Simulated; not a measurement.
Structure optimisation: manganese, omega (AlB2-type)

All numbers below come from DFT, LDA (PW92), plane waves (420 eV) with PAW, scalar-relativistic. (PAW data from PBE, frozen cores regenerated.)

k-point mesh 9×9×13, Fermi-Dirac smearing 0.1 eV, no spin polarisation. Cell and atoms relax.

Starting structure:

```yaml
crystal:
  lattice:
    - [4.0493320461, 0.0, 0.0]
    - [-2.024666023, 3.5068244202, 0.0]
    - [0.0, 0.0, 2.4822405442]
  atoms:
    - { symbol: Mn, position: [0.0, 0.0, 0.0] }
    - { symbol: Mn, position: [0.3333333333, 0.6666666667, 0.5] }
    - { symbol: Mn, position: [0.6666666667, 0.3333333333, 0.5] }
hamiltonian:
  xc: lda
  pseudopotentials:
    kind: paw
    paw:
      Mn: "pseudopotentials/Mn.paw"
basis:
  ecutwfc: 420
  fft_grid_basis: typed
kpoints:
  mp_grid: { grid: [9, 9, 13], shift: [0, 0, 0] }
magnetization:
  spin_polarized: false
scf:
  occupations: { method: fermi_dirac, width: 0.1 }
relax:
  max_steps: 60
  f_tol: 0.01
  cell: {}
```

Question: What cell does the relaxation end in?

Answer: P6/mmm with a = 3.818 Å, c = 2.402 Å (c/a = 0.629); 10.11 Å³ per atom against 11.75 at the start (-13.9 %).

Question: How much energy does the relaxation gain?

Answer: 211.2 meV per atom.

Path of the relaxation (the plane waves are chosen anew near the end, which can shift the energy a little):

```
step  E − E(final) (meV/atom)  V (Å³/atom)  P (GPa)  max force (eV/Å)
   0                   211.17       11.750   -35.01             0.000
   1                    10.91       10.413    -9.00             0.000
   2                     0.53       10.011     3.31             0.000
   3                    -0.45       10.114    -0.03             0.000
   4                    -0.47       10.113     0.00             0.000
   5                     0.00       10.113    -0.05             0.000
   6                     0.00       10.112     0.00             0.000
   7                     0.00       10.112     0.00             0.000
```

Spin polarisation is off here; a magnetic state may lie lower.

Timing: the run behind this (3 atoms in its input) took 16 s of wall time on 2 threads of Intel Xeon Platinum 8259CL (Skylake/Cascade Lake). The command was `dft run input.yaml --threads 2 --pin off --max-ram 5120MiB --backend cpu --events-out ev --progress --plain --runs-dir out`. The host was shared, so the time is rough. The program was a development build.
